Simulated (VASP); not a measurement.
Input of a VASP 6.6.1 run:

Contents of POSCAR:

```
Sc3AlN
1.0
    4.3094170000      0.0000000000      0.0000000000
    0.0000000000      4.3094170000      0.0000000000
    0.0000000000      0.0000000000      4.3094170000
Al N Sc
1 1 3
Direct
    0.0000000000      0.0000000000      0.0000000000
    0.5000000000      0.5000000000      0.5000000000
    0.5000000000      0.5000000000      0.0000000000
    0.0000000000      0.5000000000      0.5000000000
    0.5000000000      0.0000000000      0.5000000000
```

The input INCAR.step1:

```
PREC     = Accurate       # precision mode
ENCUT    = 520            # plane-wave cutoff, eV
EDIFF    = 1E-5           # SCF threshold, eV
ISMEAR   = -1             # smearing method
SIGMA    = 0.1            # smearing width, eV
LREAL    = False          # projectors in reciprocal space
LASPH    = True           # aspherical terms in the spheres
NELM     = 80             # most SCF steps
ALGO     = Normal         # electronic algorithm
ISIF     = 2              # what is computed and relaxed
LWAVE    = True           # write WAVECAR
NBANDS   = 28             # bands
GGA      = PE             # functional
```

File INCAR.step2:

```
PREC     = Accurate       # precision mode
ENCUT    = 520            # plane-wave cutoff, eV
EDIFF    = 1E-7           # SCF threshold, eV
ISMEAR   = -1             # smearing method
SIGMA    = 0.1            # smearing width, eV
LREAL    = False          # projectors in reciprocal space
LASPH    = True           # aspherical terms in the spheres
NELM     = 80             # most SCF steps
ALGO     = Normal         # electronic algorithm
ISIF     = 2              # what is computed and relaxed
LWAVE    = False          # write WAVECAR
LCHARG   = True           # write CHGCAR
GGA      = PE             # functional
LHFCALC  = True           # exact exchange
HFSCREEN = 0.2079         # screening, 1/A
PRECFOCK = Fast         
LELF     = True           # ELF
LVHAR    = True         
NBANDS   = 28             # bands
ISTART   = 1
```

KPOINTS

```
Automatic mesh
0
Gamma
  3 3 3
```

Potentials or basis: VASP PAW PBE potentials, release 64 (Al, N, Sc_sv).

Run with:

```console
$ cat potpaw_PBE.64/Al/POTCAR potpaw_PBE.64/N/POTCAR potpaw_PBE.64/Sc_sv/POTCAR > POTCAR
$ cp INCAR.step1 INCAR
$ mpirun -np 1 vasp_std > vasp.out
$ cp INCAR.step2 INCAR
$ mpirun -np 1 vasp_std > vasp.out
```

(1) Estimate the band gap on the k mesh.

(2) Estimate the pressure.

Results:

(1) none (metal or under the smearing width).

(2) 8.3 GPa.

Caveat: the k mesh is coarse (spacing up to 0.49 Å⁻¹), so the values aren't converged, least of all with exact exchange; the PAW data sets were made with another functional, which shifts forces and pressure a little.

Timing: the HSE06 single point behind this (5 atoms in its input) took 6.3 min (wall time) on one MPI rank of AMD EPYC 7R13 (Zen 3). The host was shared, so the time is rough.
